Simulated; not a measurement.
**S: forces and stress of a distorted cell**

Cell: elemental S in the fcc lattice (four-atom cell), strained and with atoms displaced.

Level of theory: PBE (LAPW, all electrons, scalar-relativistic, point nucleus). 2×2×2 (shift 0.5, 0.5, 0.5 mesh steps) k-points (coarse, not zone-converged), Fermi–Dirac occupations at kT = 0.15 eV. In metals such a mesh can move stress, forces and moments by their own size. Spin-restricted. Labels count atoms in the order given.

```
S
1.0
     4.03258   -0.07683   -0.05070
    -0.07683    3.78205    0.09312
    -0.05070    0.09312    4.07984
S
4
Direct
  0.51337 0.22780 0.11907
  0.55569 0.78579 0.56603
  0.98719 0.23440 0.59457
  0.00797 0.73402 0.12765
```

Forces in eV/Å:
```
S1   -0.470 -0.108 -0.787
S2   -0.571  0.170  0.779
S3    0.562  0.125  0.784
S4    0.479 -0.187 -0.776
```

Stress tensor (GPa, compression positive):
```
 8.58 -1.11 -0.61
-1.11 -0.69  6.42
-0.61  6.42 14.03
```

```yaml
All-electron_E_−_TS_for_this_scheme: -43445.987 eV
Pressure: 7.31 GPa
Largest_force: 0.981 eV/Å
```
